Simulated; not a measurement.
## As2Se3 (tetradymite) from LDA to hybrids

All numbers come from an electronic-structure code. Note: simulated data, non-magnetic, for a generated structure that need not be the stable one.

As2Se3 in the tetradymite structure, relaxed with r2SCAN+rVV10. Space group R-3m (No. 166), trigonal; a = 3.771 Å, c = 28.066 Å in the conventional setting, 23.05 Å³ an atom. As has 6 Se at 2.62–2.79 Å; Se has 3 As at 2.62 Å; Se has 6 As at 2.79 Å.

```cif
data_structure
_symmetry_space_group_name_H-M 'P 1'
_symmetry_Int_Tables_number 1
_cell_length_a 9.6055
_cell_length_b 9.6055
_cell_length_c 9.6055
_cell_angle_alpha 22.644
_cell_angle_beta 22.644
_cell_angle_gamma 22.644
_cell_volume 115.24
loop_
_atom_site_label
_atom_site_type_symbol
_atom_site_fract_x
_atom_site_fract_y
_atom_site_fract_z
_atom_site_occupancy
As1 As 0.39568 0.39568 0.39568 1
As2 As 0.60432 0.60432 0.60432 1
Se1 Se 0.21909 0.21909 0.21909 1
Se2 Se 0.78091 0.78091 0.78091 1
Se3 Se 0.00000 0.00000 0.00000 1
```

Relaxed lattice by functional, symmetry kept:
```json
{"functional": "PBE-D3(BJ)", "k mesh": "8×8×8", "a (Å)": "3.770", "c (Å)": "27.190", "volume (Å³/atom)": "22.31"}
{"functional": "r2SCAN+rVV10", "k mesh": "8×8×8", "a (Å)": "3.771", "c (Å)": "28.066", "volume (Å³/atom)": "23.05"}
{"functional": "PBE-D4", "k mesh": "8×8×8", "a (Å)": "3.771", "c (Å)": "27.201", "volume (Å³/atom)": "22.33"}
```

Band edges at fixed r2SCAN+rVV10 geometry:

| level | k mesh | gap (eV) | kind | edges | least direct gap (eV) |
| --- | --- | --- | --- | --- | --- |
| LDA | 8×8×8 | 0.29 | indirect | (0.367, -0.477, -0.477) → Γ | 0.33 |
| PBE+SOC | 8×8×8 | 0.32 | indirect | (0.367, -0.477, -0.477) → Γ | 0.35 |
| r2SCAN | 8×8×8 | 0.57 | direct | Γ | 0.57 |
| HSE06 | 4×4×4 | 0.80 | direct | Γ | 0.80 |

PBE+SOC: smearing of 0.02 eV; the others have fixed occupations.
Wave cutoffs: 420 eV, 500 eV (r2SCAN).
Points off the special ones are mesh points or PBE's searched band edges, reused at the other levels. PBE's own run along the path (0.41 eV) came before the search for the edges and missed one, so it isn't listed. Set aside, since their points miss a band edge that the other levels read or their mesh is too coarse: PBE0.

With HSE06 the gap is 0.80 eV and direct, at Γ.

Direct and least gap lie within 0.04 eV at some levels, so the kind of gap isn't settled.

Only the levels marked +SOC include spin-orbit coupling.

Coordinates of k points refer to the reciprocal vectors of the primitive cell of the runs.

Wall-clock times with 5 atoms in the input, where recorded: LDA single point, 9.2 s; PBE band structure, 12 s; r2SCAN single point, 21 s; PBE-D4 relaxation, 31 s; PBE-D3(BJ) relaxation, 54 s; r2SCAN+rVV10 relaxation, 2.7 min. They ran on 2 threads (processor not recorded). Launch command: `dft run input.yaml --threads 2 --pin off --max-ram 29491MiB --backend cpu --events-out ev --progress --plain --runs-dir out`. The times give a sense of scale, and aren't a controlled comparison. The program was a development build.
